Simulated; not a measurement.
The calculation used DFT PBE, scalar-relativistic, plane waves, PAW. Several structures of Mo2F3 were relaxed, and the powder pattern of one of them was computed from 10° to 70° in 2θ (λ = 1.5406 Å; lines under 1 % are left out).

Cu Kα1 powder pattern (kinematic, no thermal factors).
2θ (°) (relative intensity): 20.46 (2), 29.09 (100), 35.83 (4), 41.61 (39), 51.58 (40), 60.31 (24), 68.34 (17)

**Question.** Which structure gives it?
1.

Space group Pm-3m (No. 221). a = 4.337 Å, b = 4.337 Å, c = 4.337 Å, α = 90.00°, β = 90.00°, γ = 90.00°
```
atom  site  symmetry       x       y       z
  Mo    1b      m-3m  0.5000  0.5000  0.5000
  Mo    1a      m-3m  0.0000  0.0000  0.0000
   F    3d    4/mm.m  0.5000  0.0000  0.0000
```

2.

Space group P-4m2 (No. 115). a = 2.588 Å, b = 2.588 Å, c = 9.996 Å, α = 90.00°, β = 90.00°, γ = 90.00°
```tsv
atom	site	symmetry	x	y	z
Mo	2g	2mm.	0.5000	0.0000	0.1953
F	2g	2mm.	0.0000	0.5000	0.3464
F	1b	-4m2	0.5000	0.5000	0.0000
```

3.

Space group P6/mmm (No. 191). a = 4.447 Å, b = 4.447 Å, c = 4.072 Å, α = 90.00°, β = 90.00°, γ = 120.00°
```tsv
atom	site	symmetry	x	y	z
Mo	2c	-6m2	0.3333	0.6667	0.0000
F	1a	6/mmm	0.0000	0.0000	0.0000
F	2d	-6m2	0.3333	0.6667	0.5000
```

**Answer.** 1. Its strongest line, at 2θ = 29.09°, has d = λ/(2 sin θ) = 3.067 Å and is the (1 1 0) reflection of the conventional Pm-3m cell with a = 4.337 Å. The others have their strongest lines at 17.7° (2); 40.5° (3).

The cells needn't be stable.
